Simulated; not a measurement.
Zn₄Se₃S and its competing phases

These are results of an electronic-structure code, DFT PBE, scalar-relativistic, plane waves, PAW, not measurements. Settings: cutoff 420 eV, Γ-centred meshes spaced at most about 0.3 Å⁻¹ (2π included), Gaussian smearing. No spin polarisation.

Formation energies are uncorrected and refer to the elements' standard structures at the same level.

Temperature and zero-point effects are left out. The reference forms of S and Se are held partly by dispersion forces, which this level lacks.

The competitors are the elements and 6 reference phases of this chemical system (from databases or known types: Zn2SeS, ZnS, ZnS2, ZnS3, ZnSe, ZnSe2), relaxed at the same level; other known phases may be missing.

The candidate was reached from: S/Se ordered on a cell of ZnS.

```xyz
8
Lattice="3.9992 0.0000 0.0000 -1.9996 3.4634 0.0000 0.0000 0.0000 13.1058" Properties=species:S:1:pos:R:3 pbc="T T T"
Zn    0.0000    0.0000    0.1056
Zn    0.0000    0.0000    6.5247
Zn    0.0000    2.3090    3.1753
Zn    1.9996    1.1545    9.8636
Se    0.0000    0.0000    9.0015
Se    0.0000    2.3090    5.6661
Se    1.9996    1.1545   12.3465
S     0.0000    0.0000    2.4635
```

The lowest competing mixture at this composition:

```
phase      space group             source  share of atoms  ΔE_f (eV/atom)
  ZnS  F-43m (No. 216)                COD          0.2500          -0.822
 ZnSe  F-43m (No. 216)  Materials Project          0.7500          -0.713
```

Q: What are the hull's energy here, the candidate's formation energy and its margin?

A: The hull lies at -0.740 eV/atom, the weighted sum of the last column. The candidate has -0.730 eV/atom, which is 10 meV/atom above it (11 meV/atom from unrounded values). The candidate matches no cell in the subsets of the Crystallography Open Database and the Materials Project at hand. That margin is within the range where metastable phases are often made. Checks: no imaginary mode on a 2×2×1 q mesh.
